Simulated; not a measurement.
## Calculated S-33 NMR of the central transition for SnS₂ under strain

Cell: a COD entry, relaxed with PBE at fixed cell and then changed (z stretched by 2 %, ions relaxed).

```
Sn S
1.0
     3.60500    0.00000    0.00000
    -1.80250    3.12202    0.00000
     0.00000    0.00000    5.56920
Sn S
1 2
Cartesian
  0.0000 0.0000 0.0000
  1.8025 1.0407 4.0824
  0.0000 2.0813 1.4868
```

Sites (sets of like atoms) are named by element and the number of their first atom in this list.

All values are calculated (DFT, PBE, plane waves and PAW, scalar-relativistic, 420 eV cutoff, Γ-centred 14×14×8 k-points, Fermi–Dirac smearing 0.02 eV), not measured.

S-33 has I = 3/2 and Q = -69.40 mb (Pyykkö 2018); at 21.1 T its Larmor frequency is ν₀ = 69.0 MHz. Only the quadrupole interaction is simulated: positions count from each site's isotropic chemical shift, and J coupling is left out, as are shift anisotropy and dipolar coupling, which fast spinning averages.

(1) Simulate the second-order pattern (fast magic-angle spinning, Gaussian broadening 0.7 kHz) of site S (3 Sn at 2.56 Å).

Results:

(1) The calculation gives C_Q = 5.55 MHz and η = 0.00, so ν_Q = 2.78 MHz and the centre of gravity lies at -162 ppm (-11.2 kHz).

offset (kHz), height and a bar:
```
   -28.88          0 
   -27.74          4 #
   -26.60          6 ##
   -25.46          6 ##
   -24.32          6 ##
   -23.18          7 ##
   -22.04          7 ##
   -20.90          7 ##
   -19.76          8 ##
   -18.62          8 ###
   -17.49         81 ########################
   -16.35         73 ######################
   -15.21         53 ################
   -14.07         47 ##############
   -12.93         44 #############
   -11.79         43 #############
   -10.65         43 #############
    -9.51         45 #############
    -8.37         48 ##############
    -7.23         53 ################
    -6.09         64 ###################
    -4.95        100 ##############################
    -3.81         87 ##########################
    -2.67          0
```

An axis of threefold or higher order runs through S, so V_zz lies along it and η is zero.

Without spin–orbit coupling (the program notes it for Sn) the gradients can shift by some per cent, and by up to a factor of two, as the program warns. At this changed cell the PBE pressure is 6 GPa.

The run behind this (3 atoms in its input) took 14 s of wall time on one thread of Intel Xeon 6975P-C (Granite Rapids), with a peak memory of 0.57 GiB. Command: `dft run input.yaml --threads 1 --pin off --max-ram 3072MiB --backend cpu --events-out ev --progress --plain --runs-dir out`. The host was shared with other jobs. The program was a development build.
